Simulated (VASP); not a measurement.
# Cu: surface energy

Cu, slab, 13 atoms in the cell. PBE; PAW potentials Cu (PBE set).

Crystal: Cu, Fm-3m; Vacuum (Å): 12; k-point spacing in the plane (1/Å): 0.25; Face: (1 1 0); Atomic planes: 13; Free planes on each face: all; Starting cell: bulk cell relaxed first with the same functional.

## Input

INCAR.step1:
```
SYSTEM = Cu
PREC = Accurate
ENCUT = 440
EDIFF = 1E-7
ISMEAR = 1
SIGMA = 0.1
LREAL = .FALSE.
LASPH = .TRUE.
ALGO = Normal
NELM = 120
LWAVE = .FALSE.
LCHARG = .FALSE.
GGA = PE
KPAR = 8
```

INCAR.step3, as INCAR.step1 but for:
```
+ LVHAR = .TRUE.
+ LVACPOTAV = .TRUE.
+ LDIPOL = .TRUE.
+ IDIPOL = 3
+ DIPOL = 0.5 0.5 0.5
+ IBRION = 2
+ NSW = 80
+ EDIFFG = -0.005
+ ISIF = 2
```

KPOINTS.step1:
```
Automatic mesh
0
Gamma
  10 7 41
  0 0 0
```

KPOINTS.step2:
```
Automatic mesh
0
Gamma
  10 7 1
  0 0 0
```

POSCAR.step1:
```
Cu
1.0
    2.5650670954      0.0000000000      0.0000000000
    0.0000000000      3.6275526748      0.0000000000
    1.2825335477      1.8137763374      1.2825335477
Cu
1
Direct
    0.0000000000      0.0000000000      0.0000000000
```

POSCAR.step2:
```
Cu
1.0
    2.5650670954      0.0000000000      0.0000000000
    0.0000000000      3.6275526748      0.0000000000
    0.0000000000      0.0000000000     27.3904025751
Cu
13
Direct
    0.2500000000      0.2500000000      0.2190548307
    0.7500000000      0.7500000000      0.2658790256
    0.2500000000      0.2500000000      0.3127032205
    0.7500000000      0.7500000000      0.3595274154
    0.2500000000      0.2500000000      0.4063516102
    0.7500000000      0.7500000000      0.4531758051
    0.2500000000      0.2500000000      0.5000000000
    0.7500000000      0.7500000000      0.5468241949
    0.2500000000      0.2500000000      0.5936483898
    0.7500000000      0.7500000000      0.6404725846
    0.2500000000      0.2500000000      0.6872967795
    0.7500000000      0.7500000000      0.7341209744
    0.2500000000      0.2500000000      0.7809451693
```

Commands (each step's output is kept before the next begins):
```
cat potpaw_PBE.64/Cu/POTCAR > POTCAR
cp INCAR.step1 INCAR
cp KPOINTS.step1 KPOINTS
cp POSCAR.step1 POSCAR
mpirun -np 8 vasp_std > vasp.out
rm WAVECAR CHG
cp KPOINTS.step2 KPOINTS
cp POSCAR.step2 POSCAR
mpirun -np 8 vasp_std > vasp.out
rm WAVECAR CHG
cp INCAR.step3 INCAR
mpirun -np 8 vasp_std > vasp.out
```

## Result

- Surface energy (J/m²): 1.51
- Surface energy, atoms not relaxed (J/m²): 1.56
- Work function, upper and lower face (eV): 4.25, 4.25

Work function: 4.25 eV on both faces.

Spacings from the top against the bulk: -9.8 %, +3.9 %, -0.8 %.

VASP 6.6.1 took 861 s on 8 cores (AMD EPYC 9R45 (Zen 5)), a shared host.
